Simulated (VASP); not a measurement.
CuF2:

```xyz
6
Lattice="5.1879 0.0000 0.0000 0.0000 3.1803 0.0000 -0.0026 0.0000 3.6580" Properties=species:S:1:pos:R:3 pbc="T T T"
Cu    0.0000    0.0000    0.0000
Cu    2.5939    1.5901    0.0000
F     3.5680    0.0000    1.0568
F     0.9741    1.5901    1.0568
F     1.6173    0.0000    2.6012
F     4.2113    1.5901    2.6012
```

The cell comes from a database or a generator and needn't be the stable form of this composition.

Program: VASP 6.6.1. Alike in all runs: task single point; spin collinear, antiferromagnetic start; cell as given; k mesh 4 × 6 × 5; cutoff (eV) 520; smearing gaussian 0.05 eV.

Task: Order these runs on this cell by their pressure, lowest first.
A. level LDA+U; potentials or basis VASP PAW LDA potentials, release 64 (Cu, F); U Cu d U = 7 eV; further INCAR settings ALGO = Normal; EDIFF = 1e-06
B. level PBEsol+U; potentials or basis VASP PAW PBE potentials, release 64 (Cu, F); U Cu d U = 8 eV; further INCAR settings ALGO = Fast; EDIFF = 1e-06; NBANDS = 38
C. level PBEsol+U; potentials or basis VASP PAW PBE potentials, release 64 (Cu, F); U Cu d U = 2 eV; further INCAR settings ALGO = Normal; EDIFF = 1e-06

Result: A (-8.5 GPa), B (-1.8 GPa), C (1.5 GPa).

Caveats: the PAW data sets were made with another functional, which shifts forces and pressure a little (some runs).

Not every run made on this cell is shown here.

Wall time of the runs with 6 atoms in the input: PBEsol+U single point (2 runs), 84 s to 2.4 min each on one MPI rank of Intel Xeon 6975P-C (Granite Rapids); LDA+U single point, 4.6 min on one MPI rank of Intel Xeon Platinum 8175M (Skylake/Cascade Lake). Launch command: `mpirun -np 1 vasp_std > vasp.out`. The times give a sense of scale, and aren't a controlled comparison. The hosts were shared, so the times are rough.
